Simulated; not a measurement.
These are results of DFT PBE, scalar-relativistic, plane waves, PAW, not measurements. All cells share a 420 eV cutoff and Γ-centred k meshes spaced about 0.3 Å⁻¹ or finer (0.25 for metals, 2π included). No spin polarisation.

Relaxed structures of GaP2, with energies over the first row. Coordination counts P atoms around Ga (those within 1.25 times the shortest such distance or 1.15 times the sum of covalent radii; a plus sign parts nearer from farther groups).

```tsv
#	form	sites	V (Å³/atom)	coordination	ΔE (meV/atom)
1	marcasite type, Pnnm	Ga 2c; P 4g	18.4	Ga 6	0
2	pyrite type, Pa-3	Ga 4a; P 8c	18.2	Ga 6	11
3	I4_122	Ga 4a; P 8f	21.0	Ga 4	17
4	R-3m	Ga 6c; P 6c, 6c	21.3	Ga 4	73
```

A further structure, relaxed alike:

```cif
data_structure
_symmetry_space_group_name_H-M 'P-3m1'
_symmetry_Int_Tables_number 164
_cell_length_a 3.8150
_cell_length_b 3.8150
_cell_length_c 10.1422
_cell_angle_alpha 90.000
_cell_angle_beta 90.000
_cell_angle_gamma 120.000
_cell_volume 127.83
loop_
_atom_site_label
_atom_site_type_symbol
_atom_site_symmetry_multiplicity
_atom_site_Wyckoff_symbol
_atom_site_fract_x
_atom_site_fract_y
_atom_site_fract_z
_atom_site_occupancy
Ga1 Ga 2 d 0.66667 0.33333 0.70724 1
P1 P 2 d 0.33333 0.66667 0.04335 1
P2 P 2 d 0.66667 0.33333 0.36289 1
```

**Question.** Place it among the others.

**Answer.** It is the highest, 93 meV/atom above row 1, with space group P-3m1 (No. 164) and 21.3 Å³/atom. Counting P atoms around Ga, this cell has Ga 3+1 and row 1 has Ga 6. This cell holds P–P nets (shortest 2.37 Å); row 1 holds P–P pairs (shortest 2.10 Å). Ga is surrounded by 3 P at 2.31 Å and 1 P at 2.53 Å; P on its first site is surrounded by 3 P at 2.37 Å and 1 Ga at 2.53 Å; P on its second site is surrounded by 3 Ga at 2.31 Å.

The k mesh leaves some 4 meV/atom of noise in the energy of each metallic cell. No dispersion correction is applied, so the spacing and binding between layers, chains or molecules are poorly described (R-3m, P-3m1), and this can change margins and order among such cells. With atoms moved at random, row 1, row 2 and row 3 came back. Row 4 and the further cell had no clear such test and can be saddle points.

Wall times, where recorded: PBE cell relaxation (5 runs, 6 to 12 atoms), 43 s to 2.4 min each on one thread; PBE phonon run, 2.5 min on 3 threads. They ran on Intel Xeon 6975P-C (Granite Rapids). Launch command of the longest: `dft run input.yaml --threads 3 --pin off --max-ram 7680MiB --backend cpu --events-out ev --progress --plain --runs-dir out`. This isn't a like-for-like benchmark. The hosts were shared with other jobs. The program was a development build.
